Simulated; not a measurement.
Level of theory: DFT PBE, scalar-relativistic, plane waves, PAW. Settings: cutoff 420 eV, Γ-centred meshes spaced at most about 0.3 Å⁻¹, and about 0.25 Å⁻¹ or finer for metals (2π included), Gaussian smearing. Collinear spin in cells that started with moments and kept them past the coarse steps, no spin elsewhere.

All energies are static (0 K, no zero-point motion). All come from trial cells, and lower structures may exist.

Question: Order these relaxed structures of GeMo by energy, lowest first, with the energy over the lowest of them.
A.

```
Ge Mo
1.0
     3.20632    0.00000    0.00000
    -1.60316    2.77675    0.00000
     0.00000    0.00000    3.60617
Ge Mo
1 1
Direct
  0.66667 0.33333 0.50000
  0.00000 0.00000 0.00000
```

B.

```
Ge Mo
1.0
     1.49449    0.86284    4.06916
    -1.49449    0.86284    4.06916
     0.00000   -1.72569    4.06916
Ge Mo
1 1
Direct
  0.50000 0.50000 0.50000
  0.00000 0.00000 0.00000
```

C.

```
Ge Mo
1.0
     3.12618    0.00000    0.00000
     0.00000    3.12618    0.00000
     0.00000    0.00000    3.12618
Ge Mo
1 1
Direct
  0.50000 0.50000 0.50000
  0.00000 0.00000 0.00000
```

D.

```
Ge Mo
1.0
     0.00000    2.57001    2.57001
     2.57001    0.00000    2.57001
     2.57001    2.57001    0.00000
Ge Mo
1 1
Direct
  0.00000 0.00000 0.00000
  0.50000 0.50000 0.50000
```

Answer: A (0 meV/atom), C (180 meV/atom), B (215 meV/atom), D (506 meV/atom). Forms: A tungsten carbide type, P-6m2; C caesium chloride type, Pm-3m; B CuPt (L1_1) type, R-3m; D rock salt type, Fm-3m. Counting Ge atoms around Mo (those within 1.25 times the shortest such distance or 1.15 times the sum of covalent radii): A has Mo 6; C has Mo 8; B has Mo 6; D has Mo 6.

With atoms moved at random, P-6m2 came back. Other cells relaxed within their symmetry can be saddle points. Some candidate types were left out of the draw beforehand, so a known form may be missing.

Cost: 4 of the runs behind this (PBE cell relaxation; inputs of 2 atoms) took 6.9 to 72 s of wall time each, on one thread of AMD EPYC 9R45 (Zen 5). Launch command: `dft run input.yaml --threads 1 --pin off --max-ram 2560MiB --backend cpu --events-out ev --progress --plain --runs-dir out`. The hosts were shared, and the program was a development build.
